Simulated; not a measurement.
# Two states of FeMoClO4

```
Mo O Cl Fe
1.0
     6.62888    0.04687    0.03072
     0.04687    6.68841   -0.06486
     0.02338   -0.04937    5.02155
Mo O Cl Fe
2 8 2 2
Cartesian
  4.8962 1.7695 0.0208
  1.6774 4.9335 4.9045
  1.7253 6.4133 0.8064
  3.5012 1.6976 1.0549
  1.6396 3.4925 1.0564
  6.4837 1.5753 1.0475
  4.8795 0.2166 3.9894
  0.2484 5.0830 3.9393
  5.0387 2.9967 3.8994
  3.1470 5.1176 3.9219
  1.6211 1.6334 3.5561
  5.0775 4.8797 1.4328
  1.7571 1.6428 1.4760
  5.0865 5.0289 3.5890
```

Method: PBE; PAW, plane waves to 420 eV, 3×3×4 (shifted by 0, 0.5, 0 steps) mesh, fermi-dirac occupations (width 0.1 eV), atoms fixed.

State A: Fe13 up, Fe14 up (collinear spin). State B: Fe13 up, Fe14 down (collinear spin).

Q: Which state is lower, and how do they differ?

A: State B is lower by 6.1 meV an atom at zero smearing; in free energy at this smearing B lies -5.0 meV an atom from A. So small a gap isn't resolved on this mesh where a state is a metal.

```tsv
state	free energy (meV/atom)	largest moment in a small sphere (μB)	net moment (μB/cell)	gap on mesh (eV)	pressure (GPa)	largest force (eV/Å)
A	5.0	3.47	9.79	0.22	6.0	6.21
B	0.0	3.46	0.00	0.48	5.9	6.18
```

Origin: a strained cell with displaced atoms, so it need not be a known compound. Caveats: an odd or shifted mesh can miss the band edges, so this level's true gap may be smaller; atoms or cell far from equilibrium; gaps of Fe, Co and Ni magnets come out low on these datasets; semilocal functionals often miss the gap of such magnets; the k mesh is coarse if the cell is a metal; the gap is not wide against the smearing.

Timing: of two timed runs behind this (inputs of 14 atoms), the shorter took 1.8 min of wall time and the longer 1.9 min, on 2 threads (processor not recorded). The program was a development build.
